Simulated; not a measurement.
All numbers below come from DFT PBE, scalar-relativistic, plane waves, PAW. All cells share a 420 eV cutoff and Γ-centred k meshes spaced at most about 0.3 Å⁻¹ (about 0.25 or finer for metals, 2π included). No spin polarisation.

These are static total energies at zero pressure.

Two forms of Sn2TeAs2 were relaxed alike.

A.

```yaml
crystal:
  lattice:
    - [8.67004, 0.00000, 0.00000]
    - [0.00000, 2.87053, 2.90818]
    - [0.00000, -2.87053, 2.90818]
  atoms:
    - { symbol: Sn, position: [0.19996, 0.24673, 0.24673] }
    - { symbol: Sn, position: [0.80004, 0.24673, 0.24673] }
    - { symbol: Te, position: [0.50000, 0.04040, 0.04040] }
    - { symbol: As, position: [0.14153, 0.74840, 0.74840] }
    - { symbol: As, position: [0.85847, 0.74840, 0.74840] }
```

B.

```yaml
crystal:
  lattice:
    - [3.74672, -4.64826, 0.00000]
    - [3.74672, 4.64826, 0.00000]
    - [0.00000, 0.00000, 4.02249]
  atoms:
    - { symbol: Sn, position: [0.16081, 0.83919, 0.00000] }
    - { symbol: Sn, position: [0.83919, 0.16081, 0.00000] }
    - { symbol: Te, position: [0.50000, 0.50000, 0.50000] }
    - { symbol: As, position: [0.00000, 0.50000, 0.50000] }
    - { symbol: As, position: [0.50000, 0.00000, 0.50000] }
```

Task: Which would you expect to be lower, and how large is the difference?

Result: A is lower, by 66 meV/atom. A has space group Amm2 (No. 38), 29.0 Å³/atom and no gap on its mesh; B has space group Cmmm (No. 65), 28.0 Å³/atom and no gap. Counting As or Te atoms around Sn (for each partner element, those within 1.25 times its shortest distance or 1.15 times the sum of covalent radii, where it is the nearest in units of that sum or under 1.3), A has Sn 5 and B has Sn 4. A holds As–As pairs (shortest 2.45 Å); in B the shortest As–As distance is 3.75 Å. The lower one is the more open, so pressure narrows the difference. Both come from invented guesses.

Spin–orbit coupling, which can matter for Te, is left out. Cells relaxed within their symmetry can be saddle points.
